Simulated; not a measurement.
An input:

```yaml
crystal:
  lattice:
    - [3.2108957402, 0.0, 0.0]
    - [0.0, 3.2108957402, 0.0]
    - [0.0, 0.0, 3.2108957402]
  atoms:
    - { symbol: Pb, position: [0.0, 0.0, 0.0] }
hamiltonian:
  xc: r2scan
  pseudopotentials:
    kind: paw
    paw:
      Pb: "pseudopotentials/Pb.paw"
basis:
  ecutwfc: 500
  fft_grid_basis: typed
kpoints:
  mp_grid: { grid: [5, 5, 5], shift: [0, 0, 0] }
magnetization:
  spin_polarized: false
scf:
  occupations: { method: fermi_dirac, width: 0.1 }
```

Output

```
Engine: dft, aarch64-unknown-linux-gnu
Pseudopotentials: kind: paw
Pseudopotential: Pb, paw, valence charge 14, recommended cutoff 500 eV (meta_gga) 
Functional definition: r2SCAN
  parameter k0 = 0.174
  parameter k1 = 0.065
  parameter a1 = 4.9479
  exchange = r2scan_x(k0 = k0, k1 = k1, a1 = a1)
  correlation = r2scan_c
Crystal: 1 atoms, lattice volume = 33.104 Å³
Basis set: ecut = 500 eV, 847 PW (Γ), exchange–correlation on 96×96×96 points (64 copies of the dense FFT grid, shifted against one another)
Bands: 11, of which v1, the nominal top of the filled ones, is band 7 counted from 1 (6 counted from 0)
Symmetry: 48 space group operations
Space group: Pm-3m (ITA 221), of the structure as read, at distance tolerance 3.2e-5 Å
k-points: 10 of 125
Non-local potential: Pb, projectors of the file, l = 0: 2, l = 1: 2, l = 2: 2, l = 3: 2
PAW form: soft (Blöchl's): semilocal exchange-correlation on the pseudo side does not see the compensation charge
PAW frozen core: Pb, regenerated for the run's functional (the file was generated under x = pbe(κ = 0.804, μ = 0.2195149727645171), c = pbe(β = 0.06672455060314922))
PAW one-centre angular grid: Pb, 590 points (default); XC on 160 Gauss nodes
Initial density: superposition of atomic densities (neutral atoms: chi_scale 0, normalization atom), corrected by the library's trained network
Initial wavefunctions: pseudopotential atomic-orbital guess
Functional: x = r2scan, c = r2scan; τ floored in thin density (d = 2e-4 eV/Å³)
SCF iter   1: F=—  HF=-11920.890162 eV  |F-HF|=—  |Δ(HF+E_count)|=         —  Δρ=6.95e-3  dr2=1.07e-2  dr2_τ=1.57e-3  ethr=1.77e-3  ⟨swp⟩=5.8  Hψ=752  notcnv=0
SCF iter   2: F=—  HF=-11920.888935 eV  |F-HF|=—  |Δ(HF+E_count)|=   1.23e-3  Δρ=1.58e-3  dr2=4.19e-4  dr2_τ=7.12e-5  ethr=7.67e-5  ⟨swp⟩=2.2  Hψ=288  notcnv=0  defer=1
SCF iter   3: F=—  HF=-11920.889141 eV  |F-HF|=—  |Δ(HF+E_count)|=   2.06e-4  Δρ=6.16e-4  dr2=6.52e-5  dr2_τ=4.03e-6  ethr=2.99e-6  ⟨swp⟩=2.2  Hψ=130  notcnv=0  defer=1
SCF iter   4: F=—  HF=-11920.889172 eV  |F-HF|=—  |Δ(HF+E_count)|=   3.10e-5  Δρ=1.34e-5  dr2=4.27e-8  dr2_τ=5.47e-9  ethr=4.66e-7  ⟨swp⟩=2.0  Hψ=126  notcnv=0  defer=1
iter 5 did not close the SCF: its close was put off for the readings that it lacked (scf_convergence_deferred on its scf_iter line)
SCF iter   5: F=-11920.889172 eV  HF=-11920.889172 eV  |F-HF|=3.52e-9  |Δ(HF+E_count)|=   4.45e-8  Δρ=3.03e-6  dr2=1.75e-9  dr2_τ=1.18e-10  ethr=3.05e-10  ⟨swp⟩=2.0  Hψ=178  notcnv=0  defer=1
SCF iter   6: F=-11920.889172 eV  HF=-11920.889172 eV  |F-HF|=5.64e-11  |Δ(HF+E_count)|=   4.24e-9  Δρ=5.93e-7  dr2=9.30e-11  dr2_τ=6.31e-12  ethr=1.25e-11  ⟨swp⟩=1.0  Hψ=328  notcnv=0
SCF 1 converged in 6 iterations: F = -11920.889172 eV  dr2 = 9.30e-11
SCF converged after 6 iterations
Free energy (F): -11920.889172 eV
Harris-Foulkes:  -11920.889172 eV  (|F-HF|=5.64e-11)
Internal energy: -11920.881774 eV  (E = F + TS)
E sigma→0 (E₀):  -11920.885473 eV
Entropy (-TS):   -0.007398 eV (-7.398 meV/atom)
Fermi energy:    8.971103 eV
--- Per-component energies (eV) ---
  E_band       = -64.041085
  E_kinetic    = 288.870525
  E_local      = -1119.307262  (includes V_loc(G=0)·N_el)
  E_nonlocal   = 350.493088
  E_hartree    = 447.768202
  E_xc         = -207.446329
  E_vxc        = -144.355162  (∫ρ·V_xc dr)
  E_paw        = -10435.253973  (= ΣΔE_a)
  E_vpaw       = -346.019749  (= ΣTr[D̂ρ^β])
  E_aug_tail   = 0.000019  (compensation charges beyond the density's cutoff)
  E_vtau       = 10.741426  (kinetic-family band-sum trace: ∫τ·v_τ [+ j·A + Jᵃ·Aᵃ] dr)
  E_ewald      = -1246.971546
  E_core_change = 0.965502  (= ΣΔE_core)
  E_smearing   = -0.007398  (= −TS)
  E_closure    = -0.000000  (closes the sum)
  Σ components = -11920.889172   (vs F -11920.889172, Δ=0.00e0)
```

Command:

```sh
dft run input.yaml --threads 4 --pin off --max-ram 8192MiB --backend cpu --events-out ev --progress --plain --runs-dir out
```

On 4 threads of Arm Neoverse V1 (shared host) this took about 0.49 s of wall time and 1.1 s of CPU time, with 0.3 GiB at the peak.
